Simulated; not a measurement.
All numbers below come from DFT PBE, scalar-relativistic, plane waves, PAW. Settings: cutoff 420 eV, Γ-centred meshes spaced at most about 0.3 Å⁻¹, and about 0.25 Å⁻¹ or finer for metals (2π included), Gaussian smearing. No spin polarisation.

All energies are static (0 K, no zero-point motion).

Question: Order these relaxed structures of CaTa2 by energy, lowest first, with the energy over the lowest of them.
A.

Space group P4/mmm (No. 123). a = 3.727 Å, b = 3.727 Å, c = 5.931 Å, α = 90.00°, β = 90.00°, γ = 90.00°
```
atom  site  symmetry       x       y       z
  Ca    1d     4/mmm  0.5000  0.5000  0.5000
  Ta    2f      mmm. 0.0000  0.5000  0.0000
```

B.

Space group P6/mmm (No. 191). a = 4.961 Å, b = 4.961 Å, c = 3.023 Å, α = 90.00°, β = 90.00°, γ = 120.00°
```
atom  site  symmetry       x       y       z
  Ca    1a     6/mmm  0.0000  0.0000  0.0000
  Ta    2d      -6m2  0.3333  0.6667  0.5000
```

C.

Space group Fd-3m:1 (No. 227). a = 8.201 Å, b = 8.201 Å, c = 8.201 Å, α = 90.00°, β = 90.00°, γ = 90.00°
| atom | site | symmetry | x | y | z |
| --- | --- | --- | --- | --- | --- |
| Ca | 8b | -43m | 0.0000 | 0.0000 | 0.5000 |
| Ta | 16c | .-3m | 0.1250 | 0.1250 | 0.1250 |

D.

Space group P6_3/mmc (No. 194). a = 3.320 Å, b = 3.320 Å, c = 14.797 Å, α = 90.00°, β = 90.00°, γ = 120.00°
```tsv
atom	site	symmetry	x	y	z
Ca	2c	-6m2	0.3333	0.6667	0.2500
Ta	4f	3m.	0.3333	0.6667	0.5631
```

Answer: C (0 meV/atom), B (94 meV/atom), D (152 meV/atom), A (423 meV/atom). Forms: C cubic Laves (C15) type, Fd-3m; B P6/mmm; D P6_3/mmc; A P4/mmm. Counting all near atoms (those within 1.25 times the shortest distance at each site; a plus sign parts nearer from farther groups): C has Ca 16, Ta 6+6; B has Ca 14, Ta 11; D has Ca 12, Ta 3+6; A has Ca 12, Ta 4. All come from invented guesses. The lowest form computed isn't among them: it has the MoSi2 (C11b) type, space group I4/mmm (No. 139), 23.5 Å³/atom and lies 47 meV/atom below the best shown. Even the lowest of the cells shown lies +0.56 eV/atom against the elements.

Spin–orbit coupling, which can matter for Ta, is left out. Cells relaxed within their symmetry can be saddle points. Some structure types and database cells were kept out of the candidates from the start, so a known form may be missing.
